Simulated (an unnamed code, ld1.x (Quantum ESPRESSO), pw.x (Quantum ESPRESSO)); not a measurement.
**From atom to crystal: TM potential for Li**

ld1.x (Quantum ESPRESSO) 7.5 input, shortened:

```
&input
   title='Li', zed=3., rel=1, dft='PBESOL', iswitch=3,
   config='[He] 2s1 2p0 3d-2'
 /
 &inputp
   pseudotype=2, tm=.true., lloc=0,
   nlcc=.false.
 /
3
2P  2  1   0.00   0.00  4.20  4.20  0.0
3D  3  2  -2.00   0.35  3.40  3.40  0.0
2S  1  0   1.00   0.00  3.50  3.50  0.0
 &test
   configts(1)='2s1 2p0'
 /
```

Atomic tests: cutoffs needed: 6 Ry and 6 Ry (the cutoffs (Ry, on a coarse ladder) from which the occupation-weighted sum of valence levels, in a spherical-Bessel basis at the reference potential, stays within 10 and 1 mRy of its value at 400 Ry); ghost test: no extra level below or beside the all-electron valence levels (p, d, s, f tested) (spherical-Bessel basis up to 400 Ry, 20 bohr box); largest excitation error: -4.0 meV (all-electron minus pseudo) for 2s0 2p1, out of 2 test configurations.

Crystal test: fcc Li in pw.x 7.5, no spin, 13³ k-points, Fermi–Dirac smearing 0.01 Ry, cutoffs 35/140 Ry. The reference is all-electron LAPW (unnamed code) with the same functional, mesh and smearing; V0 and B0 come from Birch–Murnaghan fits to the pressures at five volumes. Errors are pseudo minus all-electron; Δ is the rms difference of the E(V) curves that follow from these fits, minima aligned, over ±6 % about the mean V0. Mesh and smearing are coarse, so the numbers serve the comparison and aren't converged zero-temperature values; the lattice is a test structure that the element need not adopt.

```json
{"V (Å³/atom)": "19.310", "P all-electron (GPa)": "0.70", "P pseudo (GPa)": "-0.52"}
{"V (Å³/atom)": "19.818", "P all-electron (GPa)": "0.30", "P pseudo (GPa)": "-0.82"}
{"V (Å³/atom)": "20.326", "P all-electron (GPa)": "-0.05", "P pseudo (GPa)": "-1.08"}
{"V (Å³/atom)": "20.834", "P all-electron (GPa)": "-0.37", "P pseudo (GPa)": "-1.31"}
{"V (Å³/atom)": "21.342", "P all-electron (GPa)": "-0.65", "P pseudo (GPa)": "-1.52"}
```

All-electron: a0 = 4.327 Å (V0 = 20.25 Å³/atom), B0 = 13.5 GPa.

Pseudopotential: mean pressure error (GPa): -1.04. The pressure does not cross zero within the volumes sampled, so no fit is given. The largest radius (4.20 bohr) exceeds half the bond length (2.89 bohr), so the spheres overlap, which is one possible source of error among others. This is a poor potential for the solid.

Task: At the middle volume, how do free energy and pressure move when the wave cutoff is lowered (ecutrho kept at four times it)?

Result:

| cutoff (Ry) | shift of F (meV/atom) | shift of P (GPa) |
| --- | --- | --- |
| 16 | +0.1 | -0.00 |
| 21 | +0.0 | -0.00 |
| 28 | +0.0 | +0.00 |

The run at the middle volume (84 k-points, 6 iterations) took about 3.6 s on one core of a shared host (Neoverse-V1, 32 threads, 247 GiB, load 18).
